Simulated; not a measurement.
# ZnCdSe2 (ordered alloy on wurtzite lattice): optical response by level, part 3 of 3

How does ZnCdSe2 (ordered alloy on wurtzite lattice) absorb light if electrons and holes don't interact? Plan: HSE06 for the gap; optics with PBE on 6×6×4; optics with PBE and scissors to the HSE06 gap on 6×6×4; optics with PBE with spin-orbit coupling on 6×6×2.

Plane waves, PAW; no local fields, no excitons.

## Step 5: Optics, PBE with spin-orbit coupling

The input, input.yaml:

```yaml
crystal:
  lattice:
    - [4.1543431655, 0.0, 0.0]
    - [-2.0771715827, 3.5977667174, 0.0]
    - [0.0, 0.0, 6.8821838233]
  atoms:
    - { symbol: Zn, position: [0.3333333333, 0.6666666667, -0.0011288003] }
    - { symbol: Cd, position: [0.6666666667, 0.3333333333, 0.5058625943] }
    - { symbol: Se, position: [0.3333333333, 0.6666666667, 0.3549225757] }
    - { symbol: Se, position: [0.6666666667, 0.3333333333, 0.8903436303] }
kpoints:
  mp_grid: { grid: [6, 6, 2] }
hamiltonian:
  xc: pbe
scf:
  occupations: { method: fermi_dirac, width: 0.02 }
  n_extra_bands: 32
magnetization:
  noncollinear: true
  spin_orbit: true
output:
  optics: { e_range: [0, 12], de: 0.05, sigma: 0.1, bands: scf }
```

Command:

```console
$ dft run input.yaml --threads 4 --pin off --max-ram 3686MiB --backend cpu --events-out ev --progress --plain --runs-dir out
```

Standard output:

```text
Warning: RAYON_NUM_THREADS=4 ignored (pool sized by the plan → 4); use --threads N
scf.n_extra_bands = 32 over 64 filled bands (N_el = 64.0): the run solves 96 bands
Engine: dft, aarch64-unknown-linux-gnu
Pseudopotentials: kind: paw_fr
Pseudopotential: Zn, paw_fr, valence charge 12, recommended cutoff 420 eV (normal), Zn.paw#standard-fr
Pseudopotential: Cd, paw_fr, valence charge 20, recommended cutoff 420 eV (normal), Cd.paw#standard-fr
Pseudopotential: Se, paw_fr, valence charge 16, recommended cutoff 420 eV (normal), Se.paw#standard-fr
Functional definition: PBE
  parameter kappa = 0.804
  parameter beta = 0.06672455060314922
  exchange = pbe_x(kappa = kappa, mu = beta*pi^2/3)
  correlation = pbe_c(beta = beta)
non-collinear run that drives no moment, with spin-orbit: no starting moment large enough to seed its density (crystal.atoms[].spin), no starting occupations that ask for one, no magnetisation constraint and no magnetic field, so the semilocal B_xc is pinned to zero
Crystal: 4 atoms, lattice volume = 102.864 Å³
Basis set: ecut = 420 eV, 1985 PW (Γ)
Bands: 96, of which v1, the nominal top of the filled ones, is band 64 counted from 1 (63 counted from 0)
Symmetry: 6 space group operations + 6 with time reversal
Magnetic group: BNS 156.50 (UNI 1280), of the structure as read, at distance tolerance 4.7e-5 Å
k-points: 14 of 72 (time reversal used)
Projection manifold: j_resolved (fully-relativistic pseudo-atomic orbitals)
Non-local potential: Zn, projectors of the file, l = 0: 2, l = 1: 4, l = 2: 6, l = 3: 2
Non-local potential: Cd, projectors of the file, l = 0: 3, l = 1: 4, l = 2: 4, l = 3: 2
Non-local potential: Se, projectors of the file, l = 0: 2, l = 1: 4, l = 2: 6, l = 3: 2
PAW form: soft (Blöchl's): semilocal exchange-correlation on the pseudo side does not see the compensation charge
PAW one-centre angular grid: Zn, 590 points (default); XC on 64 Gauss nodes
PAW one-centre angular grid: Cd, 590 points (default); XC on 64 Gauss nodes
PAW one-centre angular grid: Se, 590 points (default); XC on 96 Gauss nodes
Initial density: superposition of atomic densities (chi_scale 0.1, normalization cell, long waves kept (reshape's long-wave potential 0.10 eV rms))
Initial wavefunctions: pseudopotential atomic-orbital guess
Functional: x = pbe(κ = 0.804, μ = 0.2195149727645171), c = pbe(β = 0.06672455060314922)
SCF iter   1: F=—  HF=-22518.366271 eV  |F-HF|=—  |Δ(HF+E_count)|=         —  Δρ=5.53e-2  dr2=3.06e0  dr2_m=0.00e0 (ungated)  ethr=3.10e-3  |M|=0.00e0 ∫|m|=0.00e0 μB  |m|>n=0.0e0 m-floor=0.0e0 τ_xc=0.0e0  β_m=0.30  ⟨swp⟩=7.0  Hψ=8334  notcnv=0  defer=197
preconditioner: auto → Resta (q_TF=auto, 2.521 Å⁻¹)  ε∞=2.9  [insulator: Δε(μ)=0.426 eV  Ē_g=15.893 eV  σ=0.020 eV  W_gap=1.00  n_scr=22 (ndim 8)  ℏωp=22.0 eV  f_vac=0.115  D(μ)=0.00/eV (n_scr^D=0)  ε∞_Penn≈2.9]
spin=Noncollinear: Resta preconditioning applied to the charge; magnetization (m_x, m_y, m_z) channels mix plain (no charge-response kernel on spin).
SCF iter   2: F=—  HF=-22517.586813 eV  |F-HF|=—  |Δ(HF+E_count)|=   7.79e-1  Δρ=2.93e-2  dr2=8.60e-1  dr2_m=0.00e0 (ungated)  ethr=3.10e-3  |M|=0.00e0 ∫|m|=0.00e0 μB  |m|>n=0.0e0 m-floor=0.0e0 τ_xc=0.0e0  β_m=0.44  ⟨swp⟩=2.0  Hψ=2085  notcnv=0  defer=364
SCF iter   3: F=—  HF=-22517.304216 eV  |F-HF|=—  |Δ(HF+E_count)|=   2.83e-1  Δρ=1.07e-2  dr2=7.74e-2  dr2_m=0.00e0 (ungated)  ethr=1.34e-3  |M|=0.00e0 ∫|m|=0.00e0 μB  |m|>n=0.0e0 m-floor=0.0e0 τ_xc=0.0e0  β_m=0.55  ⟨swp⟩=2.6  Hψ=1577  notcnv=0  defer=364
SCF iter   4: F=—  HF=-22517.286735 eV  |F-HF|=—  |Δ(HF+E_count)|=   1.75e-2  Δρ=4.13e-3  dr2=1.35e-2  dr2_m=0.00e0 (ungated)  ethr=1.21e-4  |M|=0.00e0 ∫|m|=0.00e0 μB  |m|>n=0.0e0 m-floor=0.0e0 τ_xc=0.0e0  β_m=0.55  ⟨swp⟩=2.0  Hψ=1942  notcnv=0  defer=368
SCF iter   5: F=—  HF=-22517.284305 eV  |F-HF|=—  |Δ(HF+E_count)|=   2.43e-3  Δρ=9.00e-4  dr2=1.21e-3  dr2_m=0.00e0 (ungated)  ethr=2.11e-5  |M|=0.00e0 ∫|m|=0.00e0 μB  |m|>n=0.0e0 m-floor=0.0e0 τ_xc=0.0e0  β_m=0.70  ⟨swp⟩=2.1  Hψ=1368  notcnv=0  defer=368
SCF iter   6: F=—  HF=-22517.284949 eV  |F-HF|=—  |Δ(HF+E_count)|=   6.43e-4  Δρ=3.95e-4  dr2=1.47e-4  dr2_m=0.00e0 (ungated)  ethr=1.89e-6  |M|=0.00e0 ∫|m|=0.00e0 μB  |m|>n=0.0e0 m-floor=0.0e0 τ_xc=0.0e0  β_m=0.70  ⟨swp⟩=2.0  Hψ=1542  notcnv=0  defer=368
SCF iter   7: F=—  HF=-22517.285081 eV  |F-HF|=—  |Δ(HF+E_count)|=   1.32e-4  Δρ=1.35e-4  dr2=2.82e-5  dr2_m=0.00e0 (ungated)  ethr=2.29e-7  |M|=0.00e0 ∫|m|=0.00e0 μB  |m|>n=0.0e0 m-floor=0.0e0 τ_xc=0.0e0  β_m=0.80  ⟨swp⟩=2.0  Hψ=1760  notcnv=0  defer=368
SCF iter   8: F=—  HF=-22517.285143 eV  |F-HF|=—  |Δ(HF+E_count)|=   6.27e-5  Δρ=5.81e-5  dr2=3.91e-6  dr2_m=0.00e0 (ungated)  ethr=4.40e-8  |M|=0.00e0 ∫|m|=0.00e0 μB  |m|>n=0.0e0 m-floor=0.0e0 τ_xc=0.0e0  β_m=0.90  ⟨swp⟩=2.0  Hψ=1480  notcnv=0  defer=368
SCF iter   9: F=—  HF=-22517.285086 eV  |F-HF|=—  |Δ(HF+E_count)|=   5.75e-5  Δρ=1.11e-5  dr2=9.73e-8  dr2_m=0.00e0 (ungated)  ethr=6.11e-9  |M|=0.00e0 ∫|m|=0.00e0 μB  |m|>n=0.0e0 m-floor=0.0e0 τ_xc=0.0e0  β_m=0.87  ⟨swp⟩=2.0  Hψ=1688  notcnv=0  defer=368
SCF iter  10: F=—  HF=-22517.285086 eV  |F-HF|=—  |Δ(HF+E_count)|=   1.71e-7  Δρ=5.40e-6  dr2=2.66e-8  dr2_m=0.00e0 (ungated)  ethr=1.52e-10  |M|=0.00e0 ∫|m|=0.00e0 μB  |m|>n=0.0e0 m-floor=0.0e0 τ_xc=0.0e0  β_m=0.87  ⟨swp⟩=2.0  Hψ=1760  notcnv=0  defer=368
SCF iter  11: F=—  HF=-22517.285086 eV  |F-HF|=—  |Δ(HF+E_count)|=   3.81e-8  Δρ=2.04e-6  dr2=5.98e-9  dr2_m=0.00e0 (ungated)  ethr=4.16e-11  |M|=0.00e0 ∫|m|=0.00e0 μB  |m|>n=0.0e0 m-floor=0.0e0 τ_xc=0.0e0  β_m=0.85  ⟨swp⟩=2.0  Hψ=1760  notcnv=0  defer=368
SCF iter  12: F=—  HF=-22517.285086 eV  |F-HF|=—  |Δ(HF+E_count)|=   9.80e-9  Δρ=9.56e-7  dr2=1.06e-9  dr2_m=0.00e0 (ungated)  ethr=9.34e-12  |M|=0.00e0 ∫|m|=0.00e0 μB  |m|>n=0.0e0 m-floor=0.0e0 τ_xc=0.0e0  β_m=0.81  ⟨swp⟩=2.0  Hψ=1792  notcnv=0  defer=368
SCF iter  13: F=—  HF=-22517.285086 eV  |F-HF|=—  |Δ(HF+E_count)|=  6.51e-10  Δρ=2.95e-7  dr2=1.00e-10  dr2_m=0.00e0 (ungated)  ethr=1.66e-12  |M|=0.00e0 ∫|m|=0.00e0 μB  |m|>n=0.0e0 m-floor=0.0e0 τ_xc=0.0e0  β_m=0.87  ⟨swp⟩=2.0  Hψ=1792  notcnv=0  defer=368
SCF iter  14: F=—  HF=-22517.285086 eV  |F-HF|=—  |Δ(HF+E_count)|=  2.47e-10  Δρ=3.28e-7  dr2=6.46e-11  dr2_m=0.00e0 (ungated)  ethr=1.00e-12  |M|=0.00e0 ∫|m|=0.00e0 μB  |m|>n=0.0e0 m-floor=0.0e0 τ_xc=0.0e0  β_m=0.71  ⟨swp⟩=2.0  Hψ=1248  notcnv=0  defer=368
SCF iter  15: F=-22517.285086 eV  HF=-22517.285086 eV  |F-HF|=3.64e-12  |Δ(HF+E_count)|=  2.18e-11  Δρ=5.88e-8  dr2=3.11e-12  dr2_m=0.00e0 (ungated)  ethr=1.00e-12  |M|=0.00e0 ∫|m|=0.00e0 μB  |m|>n=0.0e0 m-floor=0.0e0 τ_xc=0.0e0  ⟨swp⟩=9.9  Hψ=7089  notcnv=0
SCF 1 converged in 15 iterations: F = -22517.285086 eV  dr2 = 3.11e-12
Optics k sum: 0 of 14 k-points
[...]
SCF converged after 15 iterations
Magnetization: |M| = 0.0000 μB,  M = (+0.0000, +0.0000, +0.0000) μB
Absolute magnetization: 0.0000 μB (∫|m|)
  site 0: m = (+0.0000, +0.0000, +0.0000) μB, |m| = 0.0000 μB  (R = 1.01 Å)
  site 1: m = (+0.0000, +0.0000, +0.0000) μB, |m| = 0.0000 μB  (R = 1.08 Å)
  site 2: m = (+0.0000, +0.0000, +0.0000) μB, |m| = 0.0000 μB  (R = 1.01 Å)
  site 3: m = (+0.0000, +0.0000, +0.0000) μB, |m| = 0.0000 μB  (R = 1.04 Å)
Free energy (F): -22517.285086 eV
Harris-Foulkes:  -22517.285086 eV  (|F-HF|=3.64e-12)
Internal energy: -22517.285086 eV  (E = F + TS)
E sigma→0 (E₀):  -22517.285086 eV
Fermi energy:    7.540142 eV
--- Per-component energies (eV) ---
  E_band       = -1279.451151
  E_kinetic    = 873.729904
  E_local      = -10860.795087  (includes V_loc(G=0)·N_el)
  E_nonlocal   = -544.761884
  E_hartree    = 5111.098497
  E_xc         = -522.299527
  E_vxc        = -469.903338  (∫ρ·V_xc dr)
  E_paw        = -9737.168526  (= ΣΔE_a)
  E_vpaw       = -499.916354  (= ΣTr[D̂ρ^β])
  E_aug_tail   = -0.001523  (compensation charges beyond the density's cutoff)
  E_ewald      = -6837.086940
  E_smearing   = -0.000000  (= −TS)
  E_closure    = -0.000000  (closes the sum)
  Σ components = -22517.285086   (vs F -22517.285086, Δ=0.00e0)
--- Band table (eV; the first three rows and the last of 14) ---
  k-point 0: bands = ["-94.5484", "-94.5484", "-59.6655", "-59.6655", "-53.8497", "-53.8497", "-53.8459", "-53.8459", "-40.3658", "-40.3658", "-40.3605", "-40.3605", "-40.0890", "-40.0890", "-40.0712", "-40.0712", "-39.4737", "-39.4737", "-39.4680", "-39.4680", "-39.4669", "-39.4669", "-39.1975", "-39.1975", "-39.1885", "-39.1885", "-39.1740", "-39.1740", "-5.8285", "-5.8285", "-5.2193", "-5.2193", "-1.1398", "-1.1398", "-1.0148", "-1.0148", "-0.5369", "-0.5369", "-0.3198", "-0.3198", "-0.3099", "-0.3099", "0.4509", "0.4509", "0.5876", "0.5876", "0.7772", "0.7772", "0.9529", "0.9529", "0.9814", "0.9814", "2.2498", "2.2498", "6.0359", "6.0359", "6.2689", "6.2689", "6.7493", "6.7493", "7.1079", "7.1079", "7.2438", "7.2438", "7.8364", "7.8364", "9.4270", "9.4270", "12.6565", "12.6565", "12.8376", "12.8376", "12.9952", "12.9952", "14.1609", "14.1609", "14.3810", "14.3810", "15.3462", "15.3462", "16.5095", "16.5095", "16.5225", "16.5225", "16.5304", "16.5304", "17.5244", "17.5244", "18.3606", "18.3606", "18.3726", "18.3726", "18.6520", "18.6520", "20.9408", "20.9408"]
  k-point 1: bands = ["-94.5484", "-94.5484", "-59.6655", "-59.6655", "-53.8497", "-53.8497", "-53.8459", "-53.8459", "-40.3658", "-40.3658", "-40.3605", "-40.3605", "-40.0890", "-40.0890", "-40.0712", "-40.0712", "-39.4737", "-39.4737", "-39.4680", "-39.4680", "-39.4669", "-39.4669", "-39.1975", "-39.1975", "-39.1885", "-39.1885", "-39.1740", "-39.1740", "-5.6733", "-5.6733", "-5.3936", "-5.3936", "-1.1402", "-1.1402", "-1.0635", "-1.0635", "-0.5682", "-0.5682", "-0.3488", "-0.3488", "-0.3218", "-0.3218", "0.4533", "0.4533", "0.5107", "0.5107", "0.7231", "0.7231", "0.9098", "0.9098", "0.9507", "0.9507", "4.0245", "4.0245", "4.2093", "4.2093", "6.2442", "6.2442", "6.4768", "6.4768", "6.7421", "6.7421", "6.9927", "6.9927", "9.1918", "9.1918", "10.0108", "10.0108", "12.3239", "12.3239", "12.9457", "12.9457", "13.0293", "13.0293", "13.5720", "13.5720", "13.8017", "13.8017", "13.8940", "13.8940", "17.1063", "17.1063", "17.5660", "17.5660", "18.1317", "18.1317", "18.2034", "18.2034", "18.5638", "18.5638", "18.5965", "18.5965", "20.6437", "20.6437", "20.6725", "20.6725"]
  k-point 2: bands = ["-94.5484", "-94.5484", "-59.6655", "-59.6655", "-53.8498", "-53.8498", "-53.8459", "-53.8459", "-40.3658", "-40.3658", "-40.3605", "-40.3605", "-40.0890", "-40.0890", "-40.0712", "-40.0712", "-39.4737", "-39.4737", "-39.4680", "-39.4680", "-39.4669", "-39.4669", "-39.1975", "-39.1975", "-39.1885", "-39.1885", "-39.1740", "-39.1740", "-5.7110", "-5.7105", "-5.1684", "-5.1684", "-1.1067", "-1.0998", "-1.0369", "-0.9503", "-0.5163", "-0.4805", "-0.3320", "-0.3270", "-0.2991", "-0.2695", "0.4713", "0.4771", "0.5534", "0.6410", "0.7710", "0.8157", "0.9332", "0.9450", "0.9813", "1.0132", "2.4066", "2.4566", "4.9284", "4.9854", "5.6601", "5.6714", "5.8290", "5.8454", "6.6643", "6.6931", "6.9661", "6.9747", "9.1703", "9.1805", "10.3140", "10.3726", "12.2191", "12.2527", "13.1323", "13.1459", "13.2785", "13.2861", "13.9433", "13.9623", "14.5827", "14.6051", "14.8542", "14.8551", "15.5125", "15.5185", "16.3101", "16.3214", "17.7806", "17.8077", "18.3807", "18.4200", "19.4291", "19.4400", "19.6707", "19.7246", "20.0786", "20.1459", "20.5538", "20.5749"]
  k-point 13: bands = ["-94.5484", "-94.5484", "-59.6656", "-59.6656", "-53.8501", "-53.8501", "-53.8460", "-53.8460", "-40.3657", "-40.3657", "-40.3605", "-40.3605", "-40.0890", "-40.0889", "-40.0712", "-40.0711", "-39.4737", "-39.4736", "-39.4680", "-39.4680", "-39.4669", "-39.4669", "-39.1975", "-39.1974", "-39.1885", "-39.1885", "-39.1739", "-39.1739", "-5.1308", "-5.1294", "-5.1035", "-5.1029", "-1.0597", "-1.0154", "-0.8989", "-0.8120", "-0.4207", "-0.3932", "-0.3158", "-0.2558", "-0.0804", "-0.0497", "0.5547", "0.5686", "0.6273", "0.7189", "0.8755", "0.8912", "0.9330", "0.9786", "1.0663", "1.1545", "2.3403", "2.4222", "2.8804", "2.9750", "4.0900", "4.2196", "4.6230", "4.6947", "5.6951", "5.7544", "5.8473", "5.9039", "10.5938", "10.6404", "10.7798", "10.8530", "12.5162", "12.5846", "13.0972", "13.1512", "13.1759", "13.2500", "14.1191", "14.2395", "15.5331", "15.6023", "15.6445", "15.6645", "16.5245", "16.5357", "16.5358", "16.7374", "19.1661", "19.1752", "19.2676", "19.2939", "20.8731", "20.9226", "21.2553", "21.2842", "21.6571", "21.6831", "22.5727", "22.6472"]
```

It took 9.8 min on 4 threads of Arm Neoverse V1, shared host; peak memory 1.5 GiB.

optics.tsv begins:

```
# eps_inf(xx yy zz) = 7.680370 7.680370 7.852302
# eps_inf_bands = summed_by_request
# eps_inf_summed_bands(xx yy zz) = 7.680370 7.680370 7.852302
# eps2_relative_error = 0.0016
# eps_inf_relative_error = 0.0037
# f_sum_n_eff(xx yy zz) = 17.832974 17.832974 17.864803 of n_electrons = 64.000000
# n_bands = 96
# valid_up_to_ev = 12.486760
# least_direct_gap_ev = 5.925949e-1 at k(fractional) = 0.000000 0.000000 0.000000, k_point = 0, channel = 0, bands = 63 64 (counted from 0)
```

The dielectric function from optics.tsv (yy equals xx), one row in 15 (narrow peaks fall between the rows):

```
E (eV)  ε₂ xx  ε₂ zz  ε₁ xx  ε₁ zz
  0.35   0.00   0.00   7.83   7.96
  1.10   1.24   0.92   7.98   8.82
  1.85   1.52   1.91   7.94   8.43
  2.60   2.27   2.43   8.97   8.94
  3.35   4.95   4.04   9.65  10.91
  4.10   7.60  12.66   8.77   8.08
  4.85   7.80   9.29   4.60   0.13
  5.60   8.38   6.88   2.13   4.61
  6.35   9.83   6.72   1.21  -0.45
  7.10   6.51   7.38  -1.61  -1.44
  7.85   5.51   4.16  -3.25  -3.21
  8.60   2.84   2.73  -2.40  -1.88
  9.35   2.41   2.76  -1.83  -1.61
 10.10   1.72   1.81  -1.43  -1.60
 10.85   1.46   1.35  -1.12  -1.17
 11.60   1.03   0.98  -0.89  -0.92
```

Tallest peaks of ε₂ (mean of the periodic axes): 10.5 at 4.45 eV, 8.7 at 6.10 eV, 8.8 at 6.40 eV.

## Step 6: The levels side by side

| level | mesh | least direct gap on the mesh (eV) | ε∞ | tallest peak of ε₂ | time |
| --- | --- | --- | --- | --- | --- |
| PBE | 6×6×4 | 0.71 | 7.81 (xx, yy), 7.98 (zz) | 10.6 at 4.40 eV | 3.4 min |
| PBE + 1.01 eV scissors | 6×6×4 | 1.73 | 6.44 (xx, yy), 6.63 (zz) | 10.6 at 5.45 eV | 3.1 min |
| PBE with spin-orbit coupling | 6×6×2 | 0.59 | 7.68 (xx, yy), 7.85 (zz) | 10.5 at 4.45 eV | 9.8 min |

## Step 7: Outcome

What follows sums up all 3 parts.

| quantity | value |
| --- | --- |
| ε∞, PBE | 7.81 (xx, yy), 7.98 (zz) |
| ε∞, PBE + 1.01 eV scissors | 6.44 (xx, yy), 6.63 (zz) |
| ε∞, PBE with spin-orbit coupling | 7.68 (xx, yy), 7.85 (zz) |
| tallest peak of ε₂, PBE | 10.6 at 4.40 eV |
| tallest peak of ε₂, PBE + 1.01 eV scissors | 10.6 at 5.45 eV |
| tallest peak of ε₂, PBE with spin-orbit coupling | 10.5 at 4.45 eV |
| HSE06 direct gap | 1.73 eV |

What this shows: From PBE with spin-orbit coupling to PBE + 1.01 eV scissors the direct gap grows from 0.59 to 1.73 eV, and ε∞ goes from 7.74 to 6.51 (mean of the axes); the spin-orbit run sums fewer bands, so its ε∞ isn't like for like. Spin-orbit coupling moves the direct gap by -0.12 eV; ε∞ doesn't compare between these two runs, as the bands summed differ. With a direct gap of only 0.59 eV, ε∞ hangs on the few k points next to it, so this mesh fixes it only roughly. The meshes differ between the runs, and peak heights and places move with the mesh, so part of any difference isn't the level's. The response is anisotropic: with PBE ε∞ is 7.81 (xx, yy), 7.98 (zz). Local fields and excitons are left out: both change ε∞, and without excitons the onset lacks its lines.
